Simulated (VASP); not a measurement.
# VASP 6.6.1, PBE with spin–orbit coupling single-point calculation, Mg2Sn (antifluorite)

INCAR

```
MAGMOM = 0.0 0.0 0.0 0.0 0.0 0.0 0.0 0.0 0.0
LCHARG = .FALSE.
LSORBIT = .TRUE.
GGA_COMPAT = .FALSE.
NBANDS = 29
SIGMA = 0.02
LASPH = .TRUE.
ISIF = 2
ISMEAR = -1
IBRION = -1
EDIFF = 1E-7
NSW = 0
LWAVE = .FALSE.
LREAL = .FALSE.
GGA = PE
PREC = Accurate
ENCUT = 520
NELM = 120
```

KPOINTS

```
KPOINTS created by Atomic Simulation Environment
0
Gamma
6 6 6
0 0 0
```

KPOINTS_OPT

```
special points
6
Reciprocal
0.0000000000 0.0000000000 0.0000000000 1
0.5000000000 0.0000000000 0.5000000000 1
0.5000000000 0.2500000000 0.7500000000 1
0.3750000000 0.3750000000 0.7500000000 1
0.5000000000 0.5000000000 0.5000000000 1
0.6250000000 0.2500000000 0.6250000000 1
```

POSCAR

```
Sn Mg
 1.0000000000000000
     0.0000000000000000    3.3799352828128368    3.3799352828128368
     3.3799352828128368   -0.0000000000000000    3.3799352828128368
     3.3799352828128368    3.3799352828128368    0.0000000000000000
 Sn  Mg
   1   2
Cartesian
 -0.0000000000000000  0.0000000000000000 -0.0000000000000000
  1.6899676414064184  1.6899676414064184  1.6899676414064184
  5.0699029242192548  5.0699029242192548  5.0699029242192548
```

VASP ran with the recommended PBE PAW datasets (18 valence electrons in the cell).

Command

```
mpirun -np 1 vasp_ncl
```

From OUTCAR

```
k-points           NKPTS =     16   k-points in BZ     NKDIM =     16   number of bands    NBANDS=     29

   NELECT =      18.0000    total number of electrons

   dimension x,y,z NGX =    36 NGY =   36 NGZ =   36
   dimension x,y,z NGXF=    72 NGYF=   72 NGZF=   72

  energy-cutoff  :      520.00
  volume of cell :       77.22
      direct lattice vectors                 reciprocal lattice vectors
     0.000000000  3.379935283  3.379935283    -0.147931827  0.147931827  0.147931827
     3.379935283  0.000000000  3.379935283     0.147931827 -0.147931827  0.147931827
     3.379935283  3.379935283  0.000000000     0.147931827  0.147931827 -0.147931827

 k-points in reciprocal lattice and weights: KPOINTS created by Atomic Simulation Env
   0.00000000  0.00000000  0.00000000       0.005
   0.16666667  0.00000000  0.00000000       0.037
   0.33333333  0.00000000  0.00000000       0.037
   0.50000000  0.00000000  0.00000000       0.019
   0.16666667  0.16666667  0.00000000       0.028
   0.33333333  0.16666667  0.00000000       0.111
   0.50000000  0.16666667  0.00000000       0.111
  -0.33333333  0.16666667  0.00000000       0.111
   ...

 E-fermi :   4.1741

 k-point     1 :       0.0000    0.0000    0.0000
  band No.  band energies     occupation
      1     -17.2693      1.00000
      2     -17.2693      1.00000
      3     -17.2693      1.00000
      4     -17.2693      1.00000
      5     -16.2531      1.00000
      6     -16.2531      1.00000
      7     -16.2288      1.00000
      8     -16.2288      1.00000
      9     -16.2288      1.00000
     10     -16.2288      1.00000
     11      -4.8182      1.00000
     12      -4.8182      1.00000
     13       3.9652      0.99997
     14       3.9652      0.99997
     15       4.4479      0.00000
     16       4.4479      0.00000
     17       4.4479      0.00000
     18       4.4479      0.00000
     19       5.7139      0.00000
     20       5.7139      0.00000
     21       6.4298      0.00000
     22       6.4298      0.00000
     23       6.4298      0.00000
     24       6.4298      0.00000
     25       6.4358      0.00000
     26       6.4358      0.00000
     27       8.3136      0.00000
     28       8.3136      0.00000
     29       9.7389      0.00000

 k-point     2 :       0.1667    0.0000    0.0000
  band No.  band energies     occupation
      1     -17.2691      1.00000
      2     -17.2691      1.00000
      3     -17.2687      1.00000
      4     -17.2687      1.00000
      5     -16.2524      1.00000
      6     -16.2524      1.00000
      7     -16.2290      1.00000
      8     -16.2290      1.00000
      9     -16.2279      1.00000
     10     -16.2279      1.00000
     11      -4.5951      1.00000
     12      -4.5951      1.00000
     13       2.4187      1.00000
     14       2.4187      1.00000
     15       3.8528      1.00000
     16       3.8528      1.00000
     17       4.1281      0.90898
     18       4.1281      0.90898
     19       5.6523      0.00000
     20       5.6523      0.00000
     21       6.8473      0.00000
     22       6.8473      0.00000
     23       6.8709      0.00000
     24       6.8709      0.00000
     25       7.7217      0.00000
     26       7.7217      0.00000
     27       8.6818      0.00000
     28       8.6853      0.00000
     29       8.6953      0.00000

 k-point     3 :       0.3333    0.0000    0.0000
  band No.  band energies     occupation
      1     -17.2687      1.00000
      2     -17.2687      1.00000
      3     -17.2675      1.00000
      4     -17.2675      1.00000
      5     -16.2511      1.00000
      6     -16.2511      1.00000
      7     -16.2293      1.00000
      8     -16.2293      1.00000
      9     -16.2262      1.00000
     10     -16.2262      1.00000
     11      -4.0048      1.00000
     12      -4.0048      1.00000
     13       0.4111      1.00000
     14       0.4111      1.00000
     15       3.4647      1.00000
     16       3.4647      1.00000
     17       3.7294      1.00000
     18       3.7294      1.00000
     19       5.1300      0.00000
     20       5.1300      0.00000
     21       6.7349      0.00000
     22       6.7349      0.00000
     23       6.7424      0.00000
     24       6.7424      0.00000
     25       8.5426      0.00000
     26       8.5426      0.00000
     27       9.4567      0.00000
     28       9.4645      0.00000
     29       9.5316      0.00000

 k-point     4 :       0.5000    0.0000    0.0000
  band No.  band energies     occupation
      1     -17.2686      1.00000
      2     -17.2686      1.00000
      3     -17.2669      1.00000
      4     -17.2669      1.00000
      5     -16.2504      1.00000
      6     -16.2504      1.00000
      7     -16.2294      1.00000
      8     -16.2294      1.00000
      9     -16.2254      1.00000
     10     -16.2254      1.00000
     11      -3.5513      1.00000
     12      -3.5513      1.00000
     13      -0.5362      1.00000
     14      -0.5362      1.00000
     15       3.3212      1.00000
     16       3.3212      1.00000
     17       3.5839      1.00000
     18       3.5839      1.00000
     19       4.9521      0.00000
     20       4.9521      0.00000
     21       6.4913      0.00000
     22       6.4913      0.00000
     23       6.5093      0.00000
     24       6.5093      0.00000
     25       8.2327      0.00000
     26       8.2327      0.00000
     27      11.0993      0.00000
     28      11.1005      0.00000
     29      11.2386      0.00000

 k-point     5 :       0.1667    0.1667    0.0000
  band No.  band energies     occupation
      1     -17.2690      1.00000
      2     -17.2690      1.00000
      3     -17.2685      1.00000
      4     -17.2685      1.00000
      5     -16.2522      1.00000
      6     -16.2522      1.00000
      7     -16.2284      1.00000
      8     -16.2284      1.00000
      9     -16.2282      1.00000
     10     -16.2282      1.00000
     11      -4.5197      1.00000
     12      -4.5197      1.00000
     13       2.6270      1.00000
     14       2.6270      1.00000
     15       3.3287      1.00000
     16       3.3287      1.00000
     17       3.5328      1.00000
     18       3.5328      1.00000
     19       5.4386      0.00000
     20       5.4386      0.00000
     21       6.7271      0.00000
     22       6.7271      0.00000
     23       7.6810      0.00000
     24       7.6810      0.00000
     25       7.7995      0.00000
     26       7.7995      0.00000
     27       8.1241      0.00000
     28       8.1241      0.00000
     29       9.8993      0.00000

 k-point     6 :       0.3333    0.1667    0.0000
  band No.  band energies     occupation
      1     -17.2686      1.00000
      2     -17.2686      1.00000
      3     -17.2676      1.00000
      4     -17.2676      1.00000
      5     -16.2511      1.00000
      6     -16.2511      1.00000
      7     -16.2287      1.00000
      8     -16.2287      1.00000
      9     -16.2268      1.00000
     10     -16.2268      1.00000
     11      -4.0423      1.00000
     12      -4.0423      1.00000
     13       1.0493      1.00000
     14       1.0493      1.00000
     15       2.7236      1.00000
     16       2.7236      1.00000
     17       3.0434      1.00000
     18       3.0434      1.00000
     19       5.4526      0.00000
     20       5.4527      0.00000
     21       6.6667      0.00000
     22       6.6667      0.00000
     23       7.3529      0.00000
     24       7.3529      0.00000
     25       8.0264      0.00000
     26       8.0264      0.00000
     27      10.1397      0.00000
     28      10.1397      0.00000
     29      10.3323      0.00000

 k-point     7 :       0.5000    0.1667    0.0000
  band No.  band energies     occupation
      1     -17.2683      1.00000
      2     -17.2683      1.00000
      3     -17.2669      1.00000
      4     -17.2669      1.00000
      5     -16.2502      1.00000
      6     -16.2502      1.00000
      7     -16.2288      1.00000
      8     -16.2288      1.00000
      9     -16.2258      1.00000
     10     -16.2258      1.00000
     11      -3.4640      1.00000
     12      -3.4640      1.00000
     13      -0.2210      1.00000
     14      -0.2210      1.00000
     15       2.1245      1.00000
     16       2.1245      1.00000
     17       3.0068      1.00000
     18       3.0068      1.00000
     19       5.3483      0.00000
     20       5.3483      0.00000
     21       6.9718      0.00000
     22       6.9718      0.00000
     23       7.4536      0.00000
     24       7.4536      0.00000
     25       8.5202      0.00000
     26       8.5202      0.00000
     27       9.8295      0.00000
     28       9.8295      0.00000
     29      11.1778      0.00000

 ...

  Total        0.4300182      0.4300182      0.4300182      0.0000000     -0.0000000     -0.0000000
  in kB        8.9215911      8.9215911      8.9215911      0.0000000     -0.0000000     -0.0000000
  external PRESSURE =       8.9215911 kB  Pullay stress =       0.0000000 kB

 POSITION                                       TOTAL-FORCE (eV/Angst)
 -----------------------------------------------------------------------------------
      0.00000      0.00000      0.00000         0.000000      0.000000      0.000000
      1.68997      1.68997      1.68997         0.000000      0.000000      0.000000
      5.06990      5.06990      5.06990        -0.000000     -0.000000     -0.000000
 -----------------------------------------------------------------------------------
    total drift:                                0.000000      0.000000      0.000000

  FREE ENERGIE OF THE ION-ELECTRON SYSTEM (eV)
  ---------------------------------------------------
  free  energy   TOTEN  =        -7.4597713988 eV

  energy  without entropy=       -7.4591505292  energy(sigma->0) =       -7.45946096
```

| Quantity | Value |
| --- | --- |
| gap between bands v and c | -0.32 eV (bands overlap: a metal) |
| least direct gap | 1.27 eV |

Band v is the last that the valence electrons fill when counted band by band, and c is the next.

The run took about 91 s on one core of a shared host (Intel Xeon Platinum 8488C) and held 0.39 GiB at most.
